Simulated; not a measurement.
input.yaml

```yaml
crystal:
  lattice:
    - [3.7445808651, 0.0, 0.0]
    - [-1.8722904326, 3.2429021557, 0.0]
    - [0.0, 0.0, 6.1144825519]
  atoms:
    - { symbol: Na, position: [0.3333333333, 0.6666666667, 0.25] }
    - { symbol: Na, position: [0.6666666667, 0.3333333333, 0.75] }
hamiltonian:
  xc: pbe
  pseudopotentials:
    kind: paw
    paw:
      Na: "pseudopotentials/Na.paw"
basis:
  ecutwfc: 420
  fft_grid_basis: typed
kpoints:
  mp_grid: { grid: [5, 5, 3], shift: [0, 0, 0] }
magnetization:
  spin_polarized: false
scf:
  occupations: { method: fermi_dirac, width: 0.1 }
```

and its output:

```
Engine: dft, aarch64-unknown-linux-gnu
Pseudopotentials: kind: paw
Pseudopotential: Na, paw, valence charge 9, recommended cutoff 420 eV (normal) 
Functional definition: PBE
  parameter kappa = 0.804
  parameter beta = 0.06672455060314922
  exchange = pbe_x(kappa = kappa, mu = beta*pi^2/3)
  correlation = pbe_c(beta = beta)
Crystal: 2 atoms, lattice volume = 74.250 Å³
Basis set: ecut = 420 eV, 1449 PW (Γ)
Bands: 13, of which v1, the nominal top of the filled ones, is band 9 counted from 1 (8 counted from 0)
Symmetry: 24 space group operations
Space group: P63/mmc (ITA 194), of the structure as read, at distance tolerance 4.2e-5 Å
k-points: 10 of 75
Non-local potential: Na, projectors of the file, l = 0: 3, l = 1: 2, l = 2: 1
PAW form: soft (Blöchl's): semilocal exchange-correlation on the pseudo side does not see the compensation charge
PAW one-centre angular grid: Na, 110 points (default); XC on 64 Gauss nodes
Initial density: superposition of atomic densities (neutral atoms: chi_scale 0, normalization atom), corrected by the library's trained network
Initial wavefunctions: pseudopotential atomic-orbital guess
Functional: x = pbe(κ = 0.804, μ = 0.2195149727645171), c = pbe(β = 0.06672455060314922)
SCF iter   1: F=—  HF=-2972.911053 eV  |F-HF|=—  |Δ(HF+E_count)|=         —  Δρ=5.43e-4  dr2=1.24e-4  ethr=1.77e-3  ⟨swp⟩=4.5  Hψ=672  notcnv=0
SCF iter   2: F=—  HF=-2972.910509 eV  |F-HF|=—  |Δ(HF+E_count)|=   5.44e-4  Δρ=2.25e-4  dr2=2.73e-5  ethr=6.92e-7  ⟨swp⟩=2.1  Hψ=299  notcnv=0
SCF iter   3: F=—  HF=-2972.910537 eV  |F-HF|=—  |Δ(HF+E_count)|=   2.83e-5  Δρ=7.15e-5  dr2=4.38e-6  ethr=1.52e-7  ⟨swp⟩=2.0  Hψ=198  notcnv=0
SCF iter   4: F=—  HF=-2972.910549 eV  |F-HF|=—  |Δ(HF+E_count)|=   1.22e-5  Δρ=3.55e-5  dr2=3.90e-7  ethr=2.43e-8  ⟨swp⟩=2.9  Hψ=237  notcnv=0
iter 5 did not close the SCF: its close was put off for the readings that it lacked (scf_convergence_deferred on its scf_iter line)
SCF iter   5: F=-2972.910549 eV  HF=-2972.910549 eV  |F-HF|=5.32e-9  |Δ(HF+E_count)|=   3.26e-7  Δρ=3.49e-6  dr2=3.17e-9  ethr=2.17e-9  ⟨swp⟩=2.0  Hψ=210  notcnv=0
SCF iter   6: F=-2972.910549 eV  HF=-2972.910549 eV  |F-HF|=1.82e-11  |Δ(HF+E_count)|=   2.21e-9  Δρ=2.27e-7  dr2=1.35e-11  ethr=1.76e-11  ⟨swp⟩=1.0  Hψ=388  notcnv=0
SCF 1 converged in 6 iterations: F = -2972.910549 eV  dr2 = 1.35e-11
SCF converged after 6 iterations
Free energy (F): -2972.910549 eV
Harris-Foulkes:  -2972.910549 eV  (|F-HF|=1.82e-11)
Internal energy: -2972.888283 eV  (E = F + TS)
E sigma→0 (E₀):  -2972.899416 eV
Entropy (-TS):   -0.022266 eV (-11.133 meV/atom)
Fermi energy:    1.888280 eV
--- Per-component energies (eV) ---
  E_band       = -482.324455
  E_kinetic    = 240.273480
  E_local      = -2886.665867  (includes V_loc(G=0)·N_el)
  E_nonlocal   = 230.215419
  E_hartree    = 1056.122890
  E_xc         = -76.701685
  E_vxc        = -98.551097  (∫ρ·V_xc dr)
  E_paw        = -526.328773  (= ΣΔE_a)
  E_vpaw       = -79.841949  (= ΣTr[D̂ρ^β])
  E_aug_tail   = -0.000059  (compensation charges beyond the density's cutoff)
  E_ewald      = -1009.803688
  E_smearing   = -0.022266  (= −TS)
  E_closure    = -0.000000  (closes the sum)
  Σ components = -2972.910549   (vs F -2972.910549, Δ=0.00e0)
```

Launched by

```sh
dft run input.yaml --threads 4 --pin off --max-ram 8192MiB --backend cpu --events-out ev --progress --plain --runs-dir out
```

On 4 threads of Arm Neoverse V2 (shared host) this took about 0.24 s of wall time and 0.61 s of CPU time, with 0.26 GiB at the peak.
